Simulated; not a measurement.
## Stability checks on a candidate for AlGa

The cell was found from a structure generator's guess, not taken from experiment.

The calculation used an electronic-structure code, DFT PBE, scalar-relativistic, plane waves, PAW. Cutoff 420 eV, Γ-centred 12×12×10 mesh (4-atom cell), Gaussian smearing of 0.10 eV, no spin polarisation.

```
CELL_PARAMETERS angstrom
4.13324 0.00000 0.00000
-2.06662 3.57949 0.00000
0.00000 0.00000 5.33327
ATOMIC_POSITIONS crystal
Al 0.00000 0.00000 0.00000
Al 0.00000 0.00000 0.50000
Ga 0.33333 0.66667 0.25000
Ga 0.66667 0.33333 0.75000
```

Energies over the elements count from the elements' standard structures at the same level, with no fitted energy shifts.

Question: These tests were run: energy against the elements; phonons on a 2×2×1 q mesh; elastic tensor. What do they show?

Answer:

| test | result |
| --- | --- |
| energy against the elements | +0.09 eV/atom |
| phonons on a 2×2×1 q mesh | imaginary modes down to 47i cm⁻¹ |
| elastic tensor | least eigenvalue 4 GPa |

It fails 2 tests: energy against the elements and phonons on a 2×2×1 q mesh. So it isn't even a local minimum. Undecided within the accuracy: elastic tensor.

The run for the phonons used a 12×12×10 k mesh and Fermi–Dirac smearing of 0.15 eV. The run for the elastic tensor used a 12×12×10 k mesh and Fermi–Dirac smearing of 0.15 eV.

Wall-clock times, where recorded: PBE single point (4 atoms), 1.5 s; PBE cell relaxation (4 atoms), 14 s; PBE phonon run, 5.5 min; PBE elastic-constant run (4 atoms), 5.9 min. They ran on one thread of Intel Xeon Platinum 8488C (Sapphire Rapids). This isn't a like-for-like benchmark. The hosts were shared, and the program was a development build.
